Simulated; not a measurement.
## Equation of state of palladium, simple cubic

These are results of an electronic-structure code, DFT, revPBE, plane waves (420 eV) with PAW, scalar-relativistic, not measurements. The PAW files were generated under PBE, with cores re-solved for the functional.

The cell is scaled uniformly from the relaxed one, with fractional coordinates and shape fixed. Energies are extrapolated to zero smearing, pressures are those at the given smearing. Magnetic state: non-magnetic.

```
V (Å³/atom)  E − E₀ (meV/atom)  P (GPa)
     16.109              113.5    19.42
     16.841               44.8    11.16
     17.574                9.5     4.73
     18.306                0.0    -0.22
     19.038               10.5    -4.04
     19.770               36.2    -6.96
     20.503               73.6    -9.17
```

Task: Fit a third-order Birch-Murnaghan equation.

Result: V₀ = 18.26 Å³/atom, B₀ = 110 GPa, B₀′ = 5.5.

Time and hardware: 7 timed runs behind this (revPBE equation of state) took 2.1 to 2.8 s of wall time each (median 2.3 s), on 2 threads (processor not recorded). The program was a development build.
